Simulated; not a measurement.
Trial structure of RbAl2O3, not yet relaxed:

```xyz
6
Lattice="4.7453 0.0000 0.0000 -2.3726 4.1095 0.0000 0.0000 0.0000 2.4761" Properties=species:S:1:pos:R:3 pbc="T T T"
Rb    0.0000    0.0000    1.2380
Al    0.0000    2.7397    1.2380
Al    2.3726    1.3698    1.2380
O     1.1863    2.0548    0.0000
O    -1.1863    2.0548    0.0000
O     2.3726    0.0000    0.0000
```

All numbers below come from DFT PBE, scalar-relativistic, plane waves, PAW. Settings: cutoff 420 eV, Γ-centred mesh 6×6×8 on the computed 6-atom cell, Gaussian smearing of 0.10 eV; no spin polarisation.

Energies over the elements count from the elements' standard structures at the same level (O₂ as a molecule), with no fitted energy shifts.

Problem. What does a single point on this coarse mesh give?

Solution. The pressure is 97.8 GPa (the mean over three directions, positive in compression), the largest force is 0.00 eV/Å (symmetry fixes the atoms), and the energy is −0.70 eV/atom against the elements. The shortest distance is 1.85 Å.

Problem. Is it a good guess?

Solution. A rough one: relaxing gains about 0.91 eV/atom (the start's value is from the coarse mesh, so the gain is rough) in 16 ionic steps and ends at −1.61 eV/atom on the finer mesh. The symmetry stays P6/mmm (No. 191). The volume per atom grows by 53.1 %, from 8.0 to 12.3 Å³. The shortest distance goes from 1.85 Å (Al–O) to 2.12 Å (Al–O). Conventional cell: a = 5.539 Å, c = 2.781 Å. Around Rb lie 2 Rb at 2.78 Å, 12 O at 3.10 Å and 6 Al at 3.20 Å; around Al lie 6 O at 2.12 Å, 2 Al at 2.78 Å, 3 Rb at 3.20 Å and 3 Al at 3.20 Å; O has 4 Al at 2.12 Å, 6 O at 2.77–2.78 Å and 4 Rb at 3.10 Å.

The last run used a 9×9×14 mesh (in the run's order of axes) for its 6-atom cell and Gaussian smearing of 0.10 eV. An odd number of electrons in the primitive cell allows no gap without spin; a larger cell or a magnetic state could open one. The relaxation can't lower the symmetry of the start, and the grade says only how near the guess is to its own end. A structure relaxed within its symmetry needn't be a true minimum.

Wall times with 6 atoms in the input, where recorded: PBE single point, 4.7 s; PBE cell relaxation (2 runs), 60 to 84 s each. They ran on one thread of Arm Neoverse N1. Launch command: `dft run input.yaml --threads 1 --pin off --max-ram 2048MiB --backend cpu --events-out ev --progress --plain --runs-dir out`. This isn't a like-for-like benchmark. The hosts were shared with other jobs. The program was a development build.
